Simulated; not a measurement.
# Nb3Rh: rattling a relaxed structure

The cell was reached from a generator's guess, though it ends in a space group that the part of the Crystallography Open Database at hand lists for this formula.

Level of theory: DFT PBE, scalar-relativistic, plane waves, PAW. Cutoff 420 eV; k points 6×6×6 on the computed 8-atom cell (Γ-centred); Gaussian smearing, width 0.10 eV; no spin polarisation.

The cell below (8 atoms, space group Pm-3n (No. 223)) is relaxed within its symmetry.

```
Nb Rh
1.0
     5.16489    0.00000    0.00000
     0.00000    5.16489    0.00000
     0.00000    0.00000    5.16489
Nb Rh
6 2
Direct
  0.25000 0.00000 0.50000
  0.50000 0.75000 0.00000
  0.75000 0.00000 0.50000
  0.50000 0.25000 0.00000
  0.00000 0.50000 0.75000
  0.00000 0.50000 0.25000
  0.00000 0.00000 0.00000
  0.50000 0.50000 0.50000
```

For the test it was strained at random (σ = 1.5 % a component), the atoms were moved at random (σ = 0.05 Å), and all was relaxed again on a coarse 4×4×4 mesh (in the run’s order of axes) with 0.20 eV smearing, with no symmetry imposed.

Q: Does it come back?

A: It returns, within 1 meV/atom of the unmoved cell on that mesh and with the same symmetry when read at 0.1 Å. So it is stable against the distortions that fit this cell and that this random move excites. Modes that don't fit the cell aren't tested.

Wall-clock times with 8 atoms in the input, where recorded: PBE single point, 5.2 s; PBE cell relaxation (2 runs), 58 s to 3.4 min each. They ran on one thread of Arm Neoverse V1. The times give a sense of scale, and aren't a controlled comparison. The hosts were shared with other jobs. The program was a development build.
